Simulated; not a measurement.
Theory: DFT PBE, scalar-relativistic, plane waves, PAW. Cutoff 420 eV, Γ-centred meshes of about 0.25 Å⁻¹ or finer for metals and 0.3 Å⁻¹ for insulators (2π included), Gaussian smearing. No spin polarisation.

All energies are static (0 K, no zero-point motion).

Two forms of NaAl₂O₃ were relaxed alike.

A.

```
CELL_PARAMETERS angstrom
5.89834 0.00000 0.00000
-2.94917 5.10812 0.00000
0.00000 0.00000 4.23470
ATOMIC_POSITIONS crystal
Na 0.00000 0.00000 0.50000
Al 0.33333 0.66667 0.50000
Al 0.66667 0.33333 0.50000
O 0.50000 0.00000 0.50000
O 0.00000 0.50000 0.50000
O 0.50000 0.50000 0.50000
```

B.

```
CELL_PARAMETERS angstrom
0.00000 3.89195 5.10247
2.96313 0.00000 5.10247
2.96313 3.89195 0.00000
ATOMIC_POSITIONS crystal
Na 0.50000 0.50000 0.50000
Al 0.83256 0.83256 0.16744
Al 0.16744 0.16744 0.83256
O 0.50000 0.00000 0.50000
O 0.00000 0.50000 0.00000
O 0.00000 0.00000 0.00000
```

**Question.** Which form is favoured at zero pressure, and by what margin per atom?

**Answer.** B is lower, by 8 meV/atom. A has space group P6/mmm (No. 191), 21.3 Å³/atom and no gap on its mesh; B has space group Fmmm (No. 69), 19.6 Å³/atom and no gap. Counting O atoms around Al and Na (those within 1.25 times the shortest such distance or 1.15 times the sum of covalent radii, 1.27 where that leaves under three; the shortest distance is added where it exceeds 1.18 times the sum of covalent radii), A has Na 6 from 2.9 Å, Al 3 and B has Na 6 from 3.0 Å, Al 3. In A, Na is surrounded by 6 O at 2.95 Å and 6 Al at 3.41 Å; Al has 3 O at 1.70 Å, 3 Na at 3.41 Å and 3 Al at 3.41 Å; O is surrounded by 2 Al at 1.70 Å, 2 Na at 2.95 Å and 4 O at 2.95 Å. In B, Na has 6 O at 2.95–2.96 Å; Al is surrounded by 3 O at 1.70–1.71 Å; O on a site of symmetry 2/m is surrounded by 2 Al at 1.70 Å, 2 Na at 2.95 Å and 4 O at 2.95–2.96 Å; 1 more site not described. Both come from trial cells of a structure search, whose lowest cell (Cm, 15.3 Å³/atom) lies 94 meV/atom below the lower of the two.

The k mesh leaves some 4 meV/atom of noise in the energy of each metallic cell. Weakly bound directions are ill-defined at this level, which has no dispersion term (P6/mmm, Fmmm), and this can change margins and order among such cells. In P6/mmm, Fmmm an odd number of electrons in the primitive cell allows no gap without spin; a larger cell or a magnetic state could open one. Trial moments fell under 0.15 μB along the way in P6/mmm and Fmmm; another start might hold them. Cells relaxed within their symmetry can be saddle points. Some types were kept out of the candidates beforehand, so the set may lack a known form.

Wall time of the runs with 6 atoms in the input, where recorded: PBE single point (4 runs), 17 to 22 s each; PBE cell relaxation (3 runs), 2.1 to 5.4 min each. They ran on one thread of Arm Neoverse N1. Launch command: `dft run input.yaml --threads 1 --pin off --max-ram 2560MiB --backend cpu --events-out ev --progress --plain --runs-dir out`. Each time covers all that its run computed. The hosts were shared with other jobs. The program was a development build.
